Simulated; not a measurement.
## Two-dimensional Rh (triangular monolayer)

A guessed layer is relaxed in its plane on PAW files, symmetry kept. The start:

```xyz
1
Lattice="2.8400 0.0000 0.0000 -1.4200 2.4595 0.0000 0.0000 0.0000 22.0000" Properties=species:S:1:pos:R:3 pbc="T T T"
Rh    0.0000    0.0000   11.0000
```

Computed with an electronic-structure code; functional PBE, scalar-relativistic. Settings: a Γ-centred 15×15×1 k mesh, Fermi–Dirac smearing of 0.02 eV, no spin polarisation. Methods: LAPW: all electrons, basis error target 1 meV/atom; PAW: frozen-core files, cutoff 420 eV.

The relaxation takes a 15×15×1 mesh and no images along the normal. Single points take 16 Å of vacuum and a dipole correction. Whether the layer is stable against distortions or other structures wasn't tested.

**Question.** What geometry does it relax to?

**Answer.** a = 2.551 Å, flat, shortest distance 2.551 Å. LAPW, relaxing on from there, ends at a = 2.551 Å. The cell:
```
Rh
1.0
     2.55148    0.00000    0.00000
    -1.27574    2.20965    0.00000
     0.00000    0.00000   16.00000
Rh
1
Direct
  0.00000 0.00000 0.50000
```

**Question.** What are its gap and its levels against the vacuum?

**Answer.** LAPW: no gap, work function 6.02 eV. PAW: no gap, work function 6.01 eV.

**Question.** How does its energy compare with the elements (Rh fcc)?

**Answer.** It lies at +1.694 eV/atom by LAPW and +1.693 eV/atom by PAW.

**Question.** A field of 0.5 V/Å is applied along the normal, atoms held. What follows?

**Answer.** LAPW finds an induced dipole of 0.0498 e·Å a cell (PAW 0.0498), that is 3.20 Å for 4πα over the area, against 0.00 Å between the outer atoms; the gap is zero (PAW zero).

**Question.** Both vectors of the plane are scaled by 0.95, heights and fractions held. What does LAPW give on a 18×18×1 mesh?

**Answer.** The energy rises by 225.9 meV/atom, the mean stress in the plane is 14.0 N/m (positive in compression), and the sheet is: no gap, work function 6.01 eV. Read as harmonic, ΔE/(A·ε²) = C11 + C12 ≈ 260 N/m with the atoms clamped, a rough figure, since a strain of this size isn't harmonic. The energy difference spans two meshes, which adds about a meV/atom of noise.

**Question.** What changes if relativity is switched off, at the same positions?

**Answer.** LAPW then gives: no gap, work function 5.88 eV.

Time and hardware: 9 timed runs behind this took 4.3 to 26 s of wall time each (median 18 s), on 2 threads of Intel Xeon at 2.7 GHz. Launch command: `dft run input.yaml --threads 2 --pin off --max-ram 4096MiB --backend cpu --events-out ev --progress --plain --runs-dir out`. The hosts were shared, so the times are rough. The program was a development build.
